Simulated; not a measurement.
# Settings compared: CeS

Input:

```yaml
crystal:
  lattice:
    - [0.0, 3.083697, 3.083697]
    - [3.083697, 0.0, 3.083697]
    - [3.083697, 3.083697, 0.0]
  atoms:
    - { symbol: Ce, position: [0.0, 0.0, 0.0] }
    - { symbol: S, position: [0.5, 0.5, 0.5] }
  symmetry: { tolerance: 0.0003 }
kpoints:
  mp_grid: { grid: [5, 5, 5], shift: [0, 0, 0] }
magnetization:
  spin_polarized: false
scf:
  occupations: { method: fermi_dirac }
hamiltonian:
  pseudopotentials: { kind: paw }
  xc: r2scan
basis:
  ecutwfc: 500
output:
  forces: true
  stress: true
  eigenvalues: true
```

The command:

```bash
dft run input.yaml --threads 1 --pin off --max-ram 2560MiB --backend cpu --events-out ev --progress --plain --runs-dir out
```

Origin of the cell: a known structure type with other elements, at an estimated volume, so it need not be a known compound.

The smearing width isn't typed, so it takes its default of 0.1 eV.

Output of this run (shortened):

```
band count auto-derived: 19 (N_el = 18.0; filled up to band 9; 13 by the electrons, moments and atoms)
Pseudopotentials: kind: paw
Pseudopotential: Ce, paw, valence charge 12, recommended cutoff 500 eV (meta_gga), Ce.paw
Pseudopotential: S, paw, valence charge 6, recommended cutoff 500 eV (meta_gga), S.paw
Functional definition: r2SCAN
  exchange = r2scan_x(k0 = k0, k1 = k1, a1 = a1)
  correlation = r2scan_c
Crystal: 2 atoms, lattice volume = 58.647 Å³
Basis set: ecut = 500 eV, 1459 PW (Γ), exchange–correlation on 128×128×128 points (64 copies of the dense FFT grid, shifted against one another)
Bands: 19, of which v1, the nominal top of the filled ones, is band 9 counted from 1 (8 counted from 0)
Symmetry: 48 space group operations
[… 8 lines left out …]
Initial density: superposition of atomic densities (chi_scale 0.1, normalization cell, long waves kept (reshape's long-wave potential 0.00 eV rms))
Functional: x = r2scan, c = r2scan; τ floored in thin density (d = 2e-4 eV/Å³)
SCF iter   1: F=—  HF=-7500.895412 eV  Δρ=1.17e-1  dr2=3.01e0  dr2_τ=2.53e-2
SCF iter   2: F=—  HF=-7499.868562 eV  Δρ=4.71e-2  dr2=3.43e-1  dr2_τ=2.26e-1
SCF iter   3: F=—  HF=-7499.610803 eV  Δρ=2.04e-2  dr2=5.65e-2  dr2_τ=3.27e-2
SCF iter   4: F=—  HF=-7499.719402 eV  Δρ=6.88e-3  dr2=2.15e-2  dr2_τ=4.59e-3
SCF iter   5: F=—  HF=-7499.617903 eV  Δρ=3.21e-3  dr2=4.71e-3  dr2_τ=1.82e-4
[… 5 lines left out …]
SCF iter  11: F=—  HF=-7499.503143 eV  Δρ=3.35e-4  dr2=6.73e-5  dr2_τ=1.94e-7
SCF iter  12: F=—  HF=-7499.502368 eV  Δρ=2.89e-5  dr2=7.73e-7  dr2_τ=1.00e-8
SCF iter  13: F=—  HF=-7499.502363 eV  Δρ=1.60e-5  dr2=1.65e-7  dr2_τ=5.21e-9
SCF iter  14: F=—  HF=-7499.502361 eV  Δρ=2.05e-6  dr2=2.20e-9  dr2_τ=3.01e-10
SCF iter  15: F=-7499.502361 eV  HF=-7499.502361 eV  Δρ=7.12e-6  dr2=2.98e-8  dr2_τ=2.14e-11
SCF 1 converged in 15 iterations: F = -7499.502361 eV  dr2 = 2.98e-8
SCF converged after 15 iterations
Free energy (F): -7499.502361 eV
Harris-Foulkes:  -7499.502361 eV  (|F-HF|=2.74e-8)
Internal energy: -7499.261662 eV  (E = F + TS)
E sigma→0 (E₀):  -7499.382011 eV
Entropy (-TS):   -0.240699 eV (-120.349 meV/atom)
Fermi energy:    10.121357 eV
--- Per-component energies (eV) ---
  E_band       = -60.025922
  E_kinetic    = 467.465337
  E_local      = -582.388771  (includes V_loc(G=0)·N_el)
  E_nonlocal   = -7.675387
  E_hartree    = 185.517432
  E_xc         = -306.813933
  E_vxc        = -365.925352  (∫ρ·V_xc dr)
  E_paw        = -6108.721402  (= ΣΔE_a)
  E_vpaw       = 38.673303  (= ΣTr[D̂ρ^β])
  E_aug_tail   = 0.000001  (compensation charges beyond the density's cutoff)
  E_vtau       = 18.786708  (kinetic-family band-sum trace: ∫τ·v_τ [+ j·A + Jᵃ·Aᵃ] dr)
  E_ewald      = -1146.617550
  E_core_change = -0.027390  (= ΣΔE_core)
  E_smearing   = -0.240699  (= −TS)
  Σ components = -7499.502361   (vs F -7499.502361, Δ=0.00e0)
--- Forces (eV/Å), atoms counted from 1 ---
  atom   1  Ce    -0.000000     0.000000     0.000000
  atom   2  S      0.000000    -0.000000    -0.000000
  max |Σ_I F_I| component: 0.0 eV/Å
--- Stress (GPa, compression-positive) ---
      -11.990995       0.000000      -0.000000
        0.000000     -11.990995       0.000000
        0.000000       0.000000     -11.990995
  P = ⅓ Tr σ = -11.9910 GPa (-119.910 kbar)
```

The same input was run again with these changes:

1. `kpoints.mp_grid.grid` [5, 5, 5] → [8, 8, 8]
2. `hamiltonian.pseudopotentials` { kind: paw } → { kind: nc }
3. `hamiltonian.xc` r2scan → pbe
4. `scf.convergence.dr2_threshold` default → -1.0e-06; `scf.max_iter` default → 75

```json
{"run": "base", "end": "converged", "SCF iterations": "15", "P (GPa)": "-11.99", "max force component (eV/Å)": "0.000", "moment (μB)": "–", "ΔE(σ→0) (meV/atom)": "0"}
{"run": "1", "end": "converged", "SCF iterations": "12", "P (GPa)": "-11.92", "max force component (eV/Å)": "0.000", "moment (μB)": "–", "ΔE(σ→0) (meV/atom)": "3.89"}
{"run": "2", "end": "input refused", "SCF iterations": "0", "P (GPa)": "–", "max force component (eV/Å)": "–", "moment (μB)": "–", "ΔE(σ→0) (meV/atom)": "–"}
{"run": "3", "end": "converged", "SCF iterations": "6", "P (GPa)": "-11.14", "max force component (eV/Å)": "0.000", "moment (μB)": "–", "ΔE(σ→0) (meV/atom)": "–"}
{"run": "4", "end": "input refused", "SCF iterations": "0", "P (GPa)": "–", "max force component (eV/Å)": "–", "moment (μB)": "–", "ΔE(σ→0) (meV/atom)": "–"}
```

Energies are compared only where functional, datasets, charge and starting cell are the same.

Caveats of the base run: f shells without a U or exact exchange are poorly placed; no spin polarisation, so a magnetic state may lie lower; no spin-orbit coupling, though heavy elements are present; the k mesh is coarse if the cell is a metal.

The base run ran for 6.7 s on 1 thread of Arm Neoverse V2, with other jobs on the host, peak memory 0.42 GiB, from the program's own first density.
